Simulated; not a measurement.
## Band table of Sb₂Au

```
CELL_PARAMETERS angstrom
0.00000 3.44125 3.44125
3.44125 0.00000 3.44125
3.44125 3.44125 0.00000
ATOMIC_POSITIONS crystal
Sb 0.25000 0.25000 0.25000
Sb 0.75000 0.75000 0.75000
Au 0.00000 0.00000 0.00000
```

The cell comes from a relaxation on PAW files under the same functional, begun from a database entry that needn't be the ground state.

Level of theory: DFT with PBE, with spin–orbit coupling, in the program; a Γ-centred 9×9×9 k mesh, Fermi–Dirac smearing of 0.05 eV, no spin polarisation. PAW: frozen-core files, cutoff 420 eV.

This run: spin-orbit coupling on.

Path points, in fractions of the reciprocal vectors: Γ (0.000, 0.000, 0.000), X (0.500, 0.000, 0.500), U (0.625, 0.250, 0.625), K (0.375, 0.375, 0.750), L (0.500, 0.500, 0.500), W (0.500, 0.250, 0.750). The distance column jumps between branches of the path. Levels in eV from the Fermi level; bands 29 to 58, counted from the lowest band of the run. The gap is zero, the pressure -0.27 GPa.

```
# k(1/Å) point b29 b30 b31 b32 b33 b34 b35 b36 b37 b38 b39 b40 b41 b42 b43 b44 b45 b46 b47 b48 b49 b50 b51 b52 b53 b54 b55 b56 b57 b58
0.000 Γ -12.05 -12.05 -6.85 -6.85 -6.29 -6.29 -6.29 -6.29 -5.61 -5.61 -4.54 -4.54 -4.54 -4.54 -0.23 -0.23 -0.11 -0.11 -0.11 -0.11 -0.10 -0.10 1.07 1.07 1.07 1.07 1.22 1.22 2.51 2.51
0.114 - -12.00 -12.00 -7.14 -7.14 -6.28 -6.28 -6.11 -6.11 -5.49 -5.49 -4.56 -4.56 -4.51 -4.51 -0.72 -0.72 -0.51 -0.51 -0.15 -0.15 -0.07 -0.07 0.71 0.71 1.29 1.29 1.83 1.83 2.64 2.64
0.228 - -11.86 -11.86 -7.60 -7.60 -6.25 -6.25 -5.96 -5.96 -5.19 -5.19 -4.60 -4.60 -4.39 -4.39 -1.53 -1.53 -1.10 -1.10 -1.01 -1.01 0.15 0.15 1.01 1.01 1.65 1.65 1.83 1.83 3.16 3.16
0.342 - -11.64 -11.64 -8.03 -8.03 -6.20 -6.20 -5.85 -5.85 -4.95 -4.95 -4.69 -4.69 -4.15 -4.15 -2.50 -2.50 -1.77 -1.77 -1.73 -1.73 0.56 0.56 1.33 1.33 1.56 1.56 2.03 2.03 3.83 3.83
0.456 - -11.33 -11.33 -8.41 -8.41 -6.14 -6.14 -5.74 -5.74 -4.85 -4.85 -4.81 -4.81 -3.85 -3.85 -3.42 -3.42 -2.41 -2.41 -2.34 -2.34 1.13 1.13 1.19 1.19 1.78 1.78 2.43 2.43 4.46 4.46
0.571 - -10.96 -10.96 -8.71 -8.71 -6.10 -6.10 -5.62 -5.62 -5.21 -5.21 -4.71 -4.71 -4.03 -4.03 -3.60 -3.60 -2.95 -2.95 -2.88 -2.88 0.97 0.97 1.86 1.86 2.18 2.18 2.87 2.87 5.04 5.04
0.685 - -10.57 -10.57 -8.92 -8.92 -6.23 -6.23 -5.62 -5.62 -5.50 -5.50 -4.60 -4.60 -4.25 -4.25 -3.52 -3.52 -3.41 -3.41 -3.26 -3.26 0.81 0.81 2.56 2.56 2.65 2.65 3.29 3.29 5.62 5.62
0.799 - -10.23 -10.23 -9.05 -9.05 -6.62 -6.62 -5.70 -5.70 -5.41 -5.41 -4.44 -4.44 -4.26 -4.26 -3.84 -3.84 -3.76 -3.76 -3.25 -3.25 0.71 0.71 2.86 2.86 3.32 3.32 3.61 3.61 6.18 6.18
0.913 X -10.09 -10.09 -9.10 -9.10 -6.81 -6.81 -5.70 -5.70 -5.37 -5.37 -4.30 -4.30 -4.22 -4.22 -4.06 -4.06 -3.92 -3.92 -3.22 -3.22 0.69 0.69 2.98 2.98 3.61 3.61 3.74 3.74 6.50 6.50
0.953 - -10.09 -10.09 -9.10 -9.10 -6.81 -6.81 -5.70 -5.70 -5.38 -5.38 -4.31 -4.31 -4.27 -4.27 -4.04 -4.04 -3.90 -3.90 -3.19 -3.19 0.70 0.70 2.94 2.94 3.59 3.59 3.72 3.72 6.53 6.53
0.994 - -10.08 -10.08 -9.12 -9.12 -6.79 -6.79 -5.70 -5.70 -5.39 -5.39 -4.37 -4.37 -4.32 -4.32 -4.01 -4.01 -3.86 -3.86 -3.09 -3.09 0.76 0.76 2.83 2.83 3.50 3.50 3.68 3.68 6.59 6.59
1.034 - -10.06 -10.06 -9.16 -9.16 -6.77 -6.77 -5.71 -5.71 -5.41 -5.41 -4.48 -4.48 -4.35 -4.35 -3.98 -3.98 -3.80 -3.80 -2.96 -2.96 0.85 0.85 2.67 2.67 3.34 3.34 3.66 3.66 6.51 6.51
1.074 - -10.03 -10.03 -9.20 -9.20 -6.73 -6.73 -5.72 -5.72 -5.44 -5.44 -4.59 -4.59 -4.37 -4.37 -3.96 -3.96 -3.72 -3.72 -2.80 -2.80 0.97 0.97 2.46 2.46 3.13 3.13 3.64 3.64 6.28 6.28
1.115 - -10.00 -10.00 -9.26 -9.26 -6.68 -6.68 -5.74 -5.74 -5.47 -5.47 -4.68 -4.68 -4.39 -4.39 -3.96 -3.96 -3.63 -3.63 -2.64 -2.64 1.13 1.13 2.22 2.22 2.90 2.90 3.62 3.62 6.01 6.01
1.155 - -9.96 -9.96 -9.34 -9.34 -6.62 -6.62 -5.77 -5.77 -5.49 -5.49 -4.75 -4.75 -4.41 -4.41 -3.96 -3.96 -3.53 -3.53 -2.48 -2.48 1.32 1.32 1.96 1.96 2.67 2.67 3.59 3.59 5.74 5.74
1.195 - -9.91 -9.91 -9.43 -9.43 -6.54 -6.54 -5.81 -5.81 -5.50 -5.50 -4.81 -4.81 -4.42 -4.42 -3.96 -3.96 -3.41 -3.41 -2.33 -2.33 1.49 1.49 1.72 1.72 2.44 2.44 3.55 3.55 5.50 5.50
1.236 U -9.85 -9.85 -9.54 -9.54 -6.45 -6.45 -5.85 -5.85 -5.50 -5.50 -4.86 -4.86 -4.42 -4.42 -3.97 -3.97 -3.28 -3.28 -2.19 -2.19 1.35 1.35 1.81 1.81 2.21 2.21 3.50 3.50 5.29 5.29
1.795 K -9.85 -9.85 -9.54 -9.54 -6.45 -6.45 -5.85 -5.85 -5.50 -5.50 -4.86 -4.86 -4.42 -4.42 -3.97 -3.97 -3.28 -3.28 -2.19 -2.19 1.35 1.35 1.81 1.81 2.21 2.21 3.50 3.50 5.29 5.29
1.916 - -9.93 -9.93 -9.64 -9.64 -6.15 -6.15 -5.91 -5.91 -5.49 -5.49 -4.93 -4.93 -4.42 -4.42 -3.98 -3.98 -2.84 -2.84 -1.81 -1.81 0.49 0.49 1.58 1.58 2.45 2.45 3.30 3.30 4.97 4.97
2.037 - -10.38 -10.38 -9.36 -9.36 -6.09 -6.09 -5.65 -5.65 -5.41 -5.41 -4.89 -4.89 -4.42 -4.42 -3.96 -3.96 -2.33 -2.33 -1.47 -1.47 -0.32 -0.32 1.06 1.06 2.64 2.64 3.01 3.01 5.09 5.09
2.158 - -10.84 -10.84 -9.02 -9.02 -6.13 -6.13 -5.61 -5.61 -5.15 -5.15 -4.57 -4.57 -4.42 -4.42 -3.90 -3.90 -1.78 -1.78 -1.15 -1.15 -0.97 -0.97 0.64 0.64 2.44 2.44 2.68 2.68 4.48 4.48
2.279 - -11.25 -11.25 -8.62 -8.62 -6.17 -6.17 -5.69 -5.69 -5.04 -5.04 -4.49 -4.49 -3.96 -3.96 -3.77 -3.77 -1.48 -1.48 -1.07 -1.07 -0.76 -0.76 0.33 0.33 2.11 2.11 2.41 2.41 3.91 3.91
2.400 - -11.59 -11.59 -8.17 -8.17 -6.21 -6.21 -5.80 -5.80 -5.03 -5.03 -4.53 -4.53 -4.15 -4.15 -2.86 -2.86 -1.43 -1.43 -0.49 -0.49 -0.38 -0.38 0.11 0.11 1.76 1.76 2.26 2.26 3.44 3.44
2.521 - -11.84 -11.84 -7.67 -7.67 -6.25 -6.25 -5.93 -5.93 -5.18 -5.18 -4.54 -4.54 -4.40 -4.40 -1.84 -1.84 -1.06 -1.06 -0.06 -0.06 -0.05 -0.05 0.10 0.10 1.43 1.43 2.19 2.19 3.05 3.05
2.642 - -12.00 -12.00 -7.17 -7.17 -6.28 -6.28 -6.10 -6.10 -5.47 -5.47 -4.54 -4.54 -4.52 -4.52 -0.83 -0.83 -0.53 -0.53 -0.12 -0.12 0.13 0.13 0.54 0.54 1.16 1.16 1.96 1.96 2.67 2.67
2.763 Γ -12.05 -12.05 -6.85 -6.85 -6.29 -6.29 -6.29 -6.29 -5.61 -5.61 -4.54 -4.54 -4.54 -4.54 -0.23 -0.23 -0.11 -0.11 -0.11 -0.11 -0.10 -0.10 1.07 1.07 1.07 1.07 1.22 1.22 2.51 2.51
2.862 - -12.01 -12.01 -7.09 -7.09 -6.28 -6.28 -6.14 -6.14 -5.52 -5.52 -4.54 -4.54 -4.53 -4.53 -0.69 -0.69 -0.37 -0.37 -0.19 -0.19 0.17 0.17 0.65 0.65 1.05 1.05 1.87 1.87 2.62 2.62
2.961 - -11.91 -11.91 -7.49 -7.49 -6.26 -6.26 -5.98 -5.98 -5.29 -5.29 -4.52 -4.52 -4.48 -4.48 -1.48 -1.48 -0.69 -0.69 -0.39 -0.39 0.16 0.16 0.51 0.51 0.96 0.96 2.26 2.26 2.95 2.95
3.060 - -11.74 -11.74 -7.92 -7.92 -6.24 -6.24 -5.86 -5.86 -5.09 -5.09 -4.50 -4.50 -4.33 -4.33 -2.23 -2.23 -1.05 -1.05 -0.66 -0.66 -0.04 -0.04 0.50 0.50 0.82 0.82 2.46 2.46 3.36 3.36
3.158 - -11.51 -11.51 -8.34 -8.34 -6.21 -6.21 -5.77 -5.77 -5.04 -5.04 -4.46 -4.46 -4.13 -4.13 -2.78 -2.78 -1.41 -1.41 -0.94 -0.94 -0.32 -0.32 0.47 0.47 0.66 0.66 2.72 2.72 3.87 3.87
3.257 - -11.22 -11.22 -8.76 -8.76 -6.18 -6.18 -5.70 -5.70 -5.05 -5.05 -4.41 -4.41 -4.14 -4.14 -2.90 -2.90 -1.74 -1.74 -1.21 -1.21 -0.62 -0.62 0.43 0.43 0.51 0.51 3.09 3.09 4.44 4.44
3.356 - -10.89 -10.89 -9.17 -9.17 -6.16 -6.16 -5.67 -5.67 -5.08 -5.08 -4.35 -4.35 -4.32 -4.32 -2.70 -2.70 -2.01 -2.01 -1.44 -1.44 -0.92 -0.92 0.39 0.39 0.39 0.39 3.58 3.58 5.03 5.03
3.455 - -10.54 -10.54 -9.56 -9.56 -6.15 -6.15 -5.69 -5.69 -5.09 -5.09 -4.45 -4.45 -4.30 -4.30 -2.45 -2.45 -2.19 -2.19 -1.59 -1.59 -1.17 -1.17 0.32 0.32 0.37 0.37 4.11 4.11 5.50 5.50
3.554 L -10.32 -10.32 -9.79 -9.79 -6.15 -6.15 -5.71 -5.71 -5.09 -5.09 -4.50 -4.50 -4.29 -4.29 -2.31 -2.31 -2.28 -2.28 -1.65 -1.65 -1.27 -1.27 0.30 0.30 0.36 0.36 4.41 4.41 5.65 5.65
3.634 - -10.30 -10.30 -9.79 -9.79 -6.14 -6.14 -5.71 -5.71 -5.09 -5.09 -4.53 -4.53 -4.29 -4.29 -2.77 -2.77 -2.10 -2.10 -1.45 -1.45 -1.29 -1.29 0.41 0.41 0.49 0.49 4.22 4.22 5.71 5.71
3.715 - -10.24 -10.24 -9.77 -9.77 -6.13 -6.13 -5.72 -5.72 -5.10 -5.10 -4.64 -4.64 -4.31 -4.31 -3.25 -3.25 -2.25 -2.25 -1.31 -1.31 -1.06 -1.06 0.70 0.70 0.85 0.85 3.84 3.84 5.63 5.63
3.796 - -10.15 -10.15 -9.75 -9.75 -6.11 -6.11 -5.74 -5.74 -5.13 -5.13 -4.84 -4.84 -4.33 -4.33 -3.60 -3.60 -2.52 -2.52 -1.20 -1.20 -0.82 -0.82 1.19 1.19 1.32 1.32 3.43 3.43 5.32 5.32
3.876 - -10.04 -10.04 -9.72 -9.72 -6.08 -6.08 -5.79 -5.79 -5.21 -5.21 -5.03 -5.03 -4.35 -4.35 -3.83 -3.83 -2.81 -2.81 -1.05 -1.05 -0.69 -0.69 1.75 1.75 1.86 1.86 3.07 3.07 4.94 4.94
3.957 - -9.91 -9.91 -9.70 -9.70 -6.05 -6.05 -5.93 -5.93 -5.39 -5.39 -5.09 -5.09 -4.37 -4.37 -3.97 -3.97 -3.05 -3.05 -0.88 -0.88 -0.62 -0.62 2.15 2.15 2.43 2.43 2.93 2.93 4.58 4.58
4.038 - -9.78 -9.78 -9.68 -9.68 -6.15 -6.15 -6.01 -6.01 -5.49 -5.49 -5.09 -5.09 -4.37 -4.37 -4.07 -4.07 -3.24 -3.24 -0.72 -0.72 -0.59 -0.59 2.23 2.23 2.74 2.74 3.32 3.32 4.30 4.30
4.118 - -9.69 -9.69 -9.66 -9.66 -6.32 -6.32 -5.99 -5.99 -5.54 -5.54 -5.09 -5.09 -4.37 -4.37 -4.13 -4.13 -3.35 -3.35 -0.61 -0.61 -0.57 -0.57 2.14 2.14 2.98 2.98 3.75 3.75 4.13 4.13
4.199 W -9.67 -9.67 -9.64 -9.64 -6.38 -6.38 -5.98 -5.98 -5.55 -5.55 -5.09 -5.09 -4.36 -4.36 -4.16 -4.16 -3.38 -3.38 -0.57 -0.57 -0.56 -0.56 2.10 2.10 3.08 3.08 3.87 3.87 4.13 4.13
4.256 - -9.75 -9.75 -9.56 -9.56 -6.42 -6.42 -5.94 -5.94 -5.55 -5.55 -5.07 -5.07 -4.36 -4.36 -4.16 -4.16 -3.39 -3.39 -1.07 -1.07 -0.03 -0.03 2.00 2.00 3.07 3.07 3.91 3.91 4.22 4.22
4.313 - -9.83 -9.83 -9.46 -9.46 -6.49 -6.49 -5.87 -5.87 -5.54 -5.54 -5.02 -5.02 -4.36 -4.36 -4.15 -4.15 -3.43 -3.43 -1.54 -1.54 0.52 0.52 1.77 1.77 3.09 3.09 3.92 3.92 4.54 4.54
4.370 - -9.91 -9.91 -9.37 -9.37 -6.58 -6.58 -5.80 -5.80 -5.53 -5.53 -4.92 -4.92 -4.35 -4.35 -4.14 -4.14 -3.48 -3.48 -1.97 -1.97 1.08 1.08 1.50 1.50 3.12 3.12 3.90 3.90 4.99 4.99
4.427 - -9.97 -9.97 -9.28 -9.28 -6.66 -6.66 -5.75 -5.75 -5.49 -5.49 -4.80 -4.80 -4.33 -4.33 -4.13 -4.13 -3.55 -3.55 -2.36 -2.36 1.22 1.22 1.66 1.66 3.18 3.18 3.85 3.85 5.50 5.50
4.484 - -10.02 -10.02 -9.20 -9.20 -6.72 -6.72 -5.72 -5.72 -5.45 -5.45 -4.64 -4.64 -4.31 -4.31 -4.11 -4.11 -3.65 -3.65 -2.70 -2.70 1.00 1.00 2.19 2.19 3.27 3.27 3.79 3.79 6.03 6.03
4.542 - -10.06 -10.06 -9.15 -9.15 -6.77 -6.77 -5.71 -5.71 -5.41 -5.41 -4.48 -4.48 -4.30 -4.30 -4.07 -4.07 -3.76 -3.76 -2.97 -2.97 0.83 0.83 2.63 2.63 3.40 3.40 3.74 3.74 6.46 6.46
4.599 - -10.08 -10.08 -9.11 -9.11 -6.80 -6.80 -5.70 -5.70 -5.38 -5.38 -4.34 -4.34 -4.28 -4.28 -4.05 -4.05 -3.88 -3.88 -3.15 -3.15 0.72 0.72 2.90 2.90 3.56 3.56 3.71 3.71 6.55 6.55
4.656 X -10.09 -10.09 -9.10 -9.10 -6.81 -6.81 -5.70 -5.70 -5.37 -5.37 -4.30 -4.30 -4.22 -4.22 -4.06 -4.06 -3.92 -3.92 -3.22 -3.22 0.69 0.69 2.98 2.98 3.61 3.61 3.74 3.74 6.50 6.50
```

Run time: the run behind this (3 atoms in its input) needed 58 s of wall time on one thread of Intel Xeon Platinum 8259CL (Skylake/Cascade Lake), with a peak memory of 0.71 GiB. Launch command: `dft run input.yaml --threads 1 --pin off --max-ram 3072MiB --backend cpu --events-out ev --progress --plain --runs-dir out`. The host was shared, and the program was a development build.
